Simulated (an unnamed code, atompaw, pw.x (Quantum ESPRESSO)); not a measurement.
# pw.x on sc Si: one setting changed

Potential: PAW, atompaw 4.2.0.5, PBE; core [Ne], reference 3s1.75 3p2.25; waves: 3s (bound): rc 2.35 bohr; 3s channel at 2.5 Ry: rc 2.35 bohr; 3p (bound): rc 2.35 bohr; 3p channel at 0.3 Ry: rc 2.35 bohr; local part: ultrasoft scheme with l = 2 at 0 Ry, radius 1.85 bohr; core correction: smooth core density matched at 2.20 bohr; augmentation: sinc compensation charge, radius 1.95 bohr; PAW radius 2.35 bohr; waves and projectors: custom polynom vanderbiltortho.

The reference run (k-mesh 13³, cutoffs 40/400 Ry, Fermi–Dirac 0.01 Ry, mixing_beta 0.4, conv_thr 1e-9, no spin) gives -0.60 GPa at 16.322 Å³/atom, where all-electron LAPW gives -0.08 GPa. This run, with its own iteration cap, changes ecutrho/ecutwfc to 1, a wrong or extreme entry chosen on purpose.

```
&control
  calculation='scf', prefix='x', pseudo_dir='./', outdir='./tmp', tstress=.true., disk_io='none'
/
&system
  ibrav=0, nat=1, ntyp=1, ecutwfc=40, ecutrho=40, nbnd=9,
  occupations='smearing', smearing='fd', degauss=0.01
/
&electrons
  conv_thr=1e-09, mixing_beta=0.4, electron_maxstep=70
/
ATOMIC_SPECIES
Si 1.0 Si.UPF
CELL_PARAMETERS angstrom
  2.53663389 0.00000000 0.00000000
  0.00000000 2.53663389 0.00000000
  0.00000000 0.00000000 2.53663389
ATOMIC_POSITIONS crystal
Si 0.0000 0.0000 0.0000
K_POINTS automatic
13 13 13 0 0 0
```

```bash
pw.x < Si.scf.in > Si.scf.out
```

Q: How does the run end?

A: It stops with "set_cutoff: ecutrho <= ecutwfc?!?".

```
Error in routine set_cutoff (1):
     ecutrho <= ecutwfc?!?
```

The run took about 0.7 s on one core of a shared host (Intel(R) Xeon(R) Platinum 8488C, 192 threads, 744 GiB, load 78).

The version of Quantum ESPRESSO was 7.5.
